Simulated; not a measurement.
input.yaml

```yaml
crystal:
  lattice:
    - [0.0, 3.3188677236, 3.3188677236]
    - [3.3188677236, 0.0, 3.3188677236]
    - [3.3188677236, 3.3188677236, 0.0]
  atoms:
    - { symbol: "Y", position: [0.125, 0.125, 0.125] }
    - { symbol: "Y", position: [0.875, 0.875, 0.875] }
hamiltonian:
  xc: pbesol
  pseudopotentials:
    kind: paw
    paw:
      "Y": "pseudopotentials/Y.paw"
basis:
  ecutwfc: 420
  fft_grid_basis: typed
kpoints:
  mp_grid: { grid: [9, 9, 9], shift: [0, 0, 0] }
magnetization:
  spin_polarized: false
scf:
  occupations: { method: fermi_dirac, width: 0.1 }
  lower_state_search: "off"
output:
  stress: true
  write_density: true
  write_potential: true
  elf: true
  volumetric_format: npy
```

and its output:

```
Warning: the record states the generating functional pbe (its physics header spells it `PBE`), which answers neither for hamiltonian.xc's functional nor for the pbesol family's — results may be inconsistent (PPs are generated against a specific XC)
Engine: dft, aarch64-unknown-linux-gnu
Pseudopotentials: kind: paw
Pseudopotential: Y, paw, valence charge 11, recommended cutoff 420 eV (normal) 
Functional definition: PBEsol
  exchange = pbesol_x
  correlation = pbesol_c
Crystal: 2 atoms, lattice volume = 73.114 Å³
Basis set: ecut = 420 eV, 1459 PW (Γ)
Bands: 15, of which v1, the nominal top of the filled ones, is band 11 counted from 1 (10 counted from 0)
Symmetry: 48 space group operations
Space group: Fd-3m (ITA 227), of the structure as read, at distance tolerance 4.2e-5 Å
k-points: 35 of 729
Non-local potential: Y, projectors of the file, l = 0: 3, l = 1: 2, l = 2: 2, l = 3: 1
PAW form: soft (Blöchl's): semilocal exchange-correlation on the pseudo side does not see the compensation charge
PAW frozen core: Y, regenerated for the run's functional, and the local potential with it (the file was generated under x = pbe(κ = 0.804, μ = 0.2195149727645171), c = pbe(β = 0.06672455060314922))
PAW one-centre angular grid: Y, 590 points (default); XC on 64 Gauss nodes
Initial density: superposition of atomic densities (neutral atoms: chi_scale 0, normalization atom), corrected by the library's trained network
Initial wavefunctions: pseudopotential atomic-orbital guess
Functional: x = pbesol(κ = 0.804, μ = 0.12345679012345678), c = pbesol(β = 0.046)
SCF iter   1: F=—  HF=-7586.176807 eV  |F-HF|=—  |Δ(HF+E_count)|=         —  Δρ=4.07e-3  dr2=1.02e-2  ethr=1.77e-3  ⟨swp⟩=4.2  Hψ=2435  notcnv=0
SCF iter   2: F=—  HF=-7586.174773 eV  |F-HF|=—  |Δ(HF+E_count)|=   2.03e-3  Δρ=2.21e-3  dr2=3.21e-3  ethr=4.65e-5  ⟨swp⟩=2.1  Hψ=1024  notcnv=0
SCF iter   3: F=—  HF=-7586.174401 eV  |F-HF|=—  |Δ(HF+E_count)|=   3.73e-4  Δρ=2.78e-4  dr2=1.17e-4  ethr=1.46e-5  ⟨swp⟩=2.0  Hψ=637  notcnv=0
SCF iter   4: F=—  HF=-7586.174385 eV  |F-HF|=—  |Δ(HF+E_count)|=   1.58e-5  Δρ=8.22e-5  dr2=6.65e-6  ethr=5.30e-7  ⟨swp⟩=2.0  Hψ=637  notcnv=0
SCF iter   5: F=—  HF=-7586.174384 eV  |F-HF|=—  |Δ(HF+E_count)|=   1.15e-6  Δρ=2.31e-5  dr2=4.24e-7  ethr=3.02e-8  ⟨swp⟩=1.4  Hψ=577  notcnv=0
SCF iter   6: F=-7586.174384 eV  HF=-7586.174384 eV  |F-HF|=2.86e-9  |Δ(HF+E_count)|=   7.83e-8  Δρ=3.59e-6  dr2=5.78e-9  ethr=4.55e-10  ⟨swp⟩=8.6  Hψ=3352  notcnv=0
SCF 1 converged in 6 iterations: F = -7586.174384 eV  dr2 = 5.78e-9
SCF converged after 6 iterations
Free energy (F): -7586.174384 eV
Harris-Foulkes:  -7586.174384 eV  (|F-HF|=2.86e-9)
Internal energy: -7586.048104 eV  (E = F + TS)
E sigma→0 (E₀):  -7586.111244 eV
Entropy (-TS):   -0.126279 eV (-63.140 meV/atom)
Fermi energy:    7.648534 eV
--- Per-component energies (eV) ---
  E_band       = -283.322532
  E_kinetic    = 614.786580
  E_local      = -1507.561189  (includes V_loc(G=0)·N_el)
  E_nonlocal   = 106.372655
  E_hartree    = 504.490945
  E_xc         = -342.770110
  E_vxc        = -395.689148  (∫ρ·V_xc dr)
  E_paw        = -5547.669370  (= ΣΔE_a)
  E_vpaw       = -110.214162  (= ΣTr[D̂ρ^β])
  E_aug_tail   = 0.000004  (compensation charges beyond the density's cutoff)
  E_ewald      = -1413.995166
  E_core_change = 0.297546  (= ΣΔE_core)
  E_smearing   = -0.126279  (= −TS)
  E_closure    = -0.000000  (closes the sum)
  Σ components = -7586.174384   (vs F -7586.174384, Δ=0.00e0)
--- Stress (GPa, compression-positive) ---
        1.138897       0.000000      -0.000000
        0.000000       1.138897       0.000000
        0.000000       0.000000       1.138897
  P = ⅓ Tr σ = 1.1389 GPa (11.389 kbar)
--- Band table (eV; the first three rows and the last of 35) ---
  k-point 0: bands = ["-35.3751", "-34.8566", "-15.7028", "-15.7028", "-15.7028", "-14.7698", "-14.7698", "-14.7698", "3.9017", "7.4563", "7.4563", "8.2699", "8.2699", "8.2699", "10.0641"]
  k-point 1: bands = ["-35.3639", "-34.8687", "-15.7175", "-15.7175", "-15.7033", "-14.7703", "-14.7536", "-14.7536", "4.0721", "7.3617", "7.3617", "8.2477", "8.4547", "8.4547", "9.6930"]
  k-point 2: bands = ["-35.3325", "-34.9019", "-15.7526", "-15.7526", "-15.7056", "-14.7702", "-14.7147", "-14.7147", "4.5525", "7.2701", "7.2701", "8.2264", "8.6633", "8.6633", "8.8640"]
  k-point 34: bands = ["-35.1547", "-35.0858", "-15.9441", "-15.9159", "-15.3267", "-15.1513", "-14.5397", "-14.5147", "6.3474", "6.4436", "7.6648", "8.1009", "8.6125", "8.8615", "9.1773"]
```

The PBEsol equation of state behind this (2 atoms in its input) took 1.4 s (wall time) on 2 threads of Arm Neoverse V2. The host was shared, and the program was a development build.
